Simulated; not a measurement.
## What DFT gives for RbCd₄P₃

```
CELL_PARAMETERS angstrom
4.37548 -0.00210 0.00858
-0.00210 4.35990 -0.00084
0.02127 -0.00208 10.81019
ATOMIC_POSITIONS crystal
Rb 0.99808 0.94810 0.51389
Cd 0.05085 0.60308 0.15203
Cd 0.51115 0.00194 0.15919
Cd 0.99620 0.45609 0.84579
Cd 0.51719 0.96693 0.84383
P 0.43280 0.50651 0.32549
P 0.50523 0.54062 0.71987
P 0.02797 0.03750 0.00307
```

Level: r2SCAN, no spin polarisation; 500 eV; 4×4×2 (shifted by 0.5, 0, 0 steps) mesh; fermi-dirac occupations (width 0.1 eV); the program, fixed geometry.

Task: Give the Bader charges.

Result: Bader charges in e: Rb +0.82, Cd +0.50 to +0.55, P -1.02 to -0.93. In the mean Rb gives up most and P takes most.

Task: Is it stable against the elements?

Result: -0.08 eV an atom against the elements' usual phases (free molecules for gases, crystals otherwise, with no correction for O₂ or N₂), so it is bound against them; other compounds may still compete. Relaxing would lower it.

Task: Is the cell too large or too small?

Result: The pressure is 2.3 GPa (compression positive), so with the atoms held at these fractions the cell would first expand; the forces are large, so a full relaxation may end otherwise. The principal stresses -0.3, 2.3, 5.0 GPa differ, so its shape would change too.

Task: What is the band gap?

Result: The gap on the k mesh is 0.91 eV; the mesh may miss the band edges, so the true gap of this level can be smaller.

Origin: a known structure type with other elements, at an estimated volume, so it need not be a known compound. Caveats: an odd or shifted mesh can miss the band edges, so this level's true gap may be smaller; atoms or cell far from equilibrium.

Cost: 82 s on 1 thread of Intel(R) Xeon(R) 6975P-C (Granite Rapids) (shared host), peak memory 0.83 GiB (start from a saved density). The time holds forces, stress, Bader, DOS, ELF.
